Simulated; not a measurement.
## Forms of Y4F3: one energy to predict

Method: DFT PBE, scalar-relativistic, plane waves, PAW. Settings: cutoff 420 eV, Γ-centred meshes spaced at most about 0.3 Å⁻¹, and about 0.25 Å⁻¹ or finer for metals (2π included), Gaussian smearing. No spin polarisation.

All energies are static (0 K, no zero-point motion). Rows are sorted by volume; energies count from the lowest form computed. Coordination counts F atoms around Y (those within 1.25 times the shortest such distance or 1.15 times the sum of covalent radii; a plus sign parts nearer from farther groups; the shortest distance is added where it is long for a bond; a slash parts the counts of unlike sites).

```
row    form    source  atoms                                  coordination  V (Å³/atom)  gap on mesh (eV)  ΔE (meV/atom)
  1    Cmmm  invented      7                                       Y 3/2+2         21.2                 0            134
  2   P-42m  invented      7                                           Y 3         22.3                 0              0
  3   I-43d  invented     14                                           Y 3         22.4                 0             89
  4  P4/nmm  invented     14  Y 4 from 3.2 Å/4 from 5.1 Å/4 from 7.2 Å/4+4         22.8                 0              ?
  5   P-43m  invented      7                                           Y 3         23.0                 0            125
```

The cell of row 4:

```
CELL_PARAMETERS angstrom
3.86791 0.00000 0.00000
0.00000 3.86791 0.00000
0.00000 0.00000 21.29261
ATOMIC_POSITIONS crystal
Y 0.00000 0.50000 0.65935
Y 0.50000 0.00000 0.55302
Y 0.50000 0.00000 0.75995
Y 0.00000 0.50000 0.24005
Y 0.00000 0.50000 0.92489
Y 0.50000 0.00000 0.07511
Y 0.50000 0.00000 0.34065
Y 0.00000 0.50000 0.44698
F 0.50000 0.50000 0.87933
F 0.00000 0.00000 0.87933
F 0.50000 0.50000 0.12067
F 0.00000 0.00000 0.12067
F 0.50000 0.50000 0.00000
F 0.00000 0.00000 0.00000
```

Task: Estimate the missing energy, and say where the row ranks.

Result: 25 meV/atom, which puts it above row 2 and below row 3. Counting F atoms around Y, row 4 has Y 4 from 3.2 Å/4 from 5.1 Å/4 from 7.2 Å/4+4 and the lowest form (row 2) has Y 3.

An observed structure of this formula, if there is one, may be missing.

The k mesh leaves some 4 meV/atom of noise in the energy of each metallic cell. In P-42m, P-43m, Cmmm an odd number of electrons in the primitive cell allows no gap without spin; a larger cell or a magnetic state could open one. A magnetic state wasn't ruled out in cells without spin, among them P-42m, P-43m, Cmmm. Cells relaxed within their symmetry can be saddle points. Some types were kept out of the candidates beforehand, so the set may lack a known form.
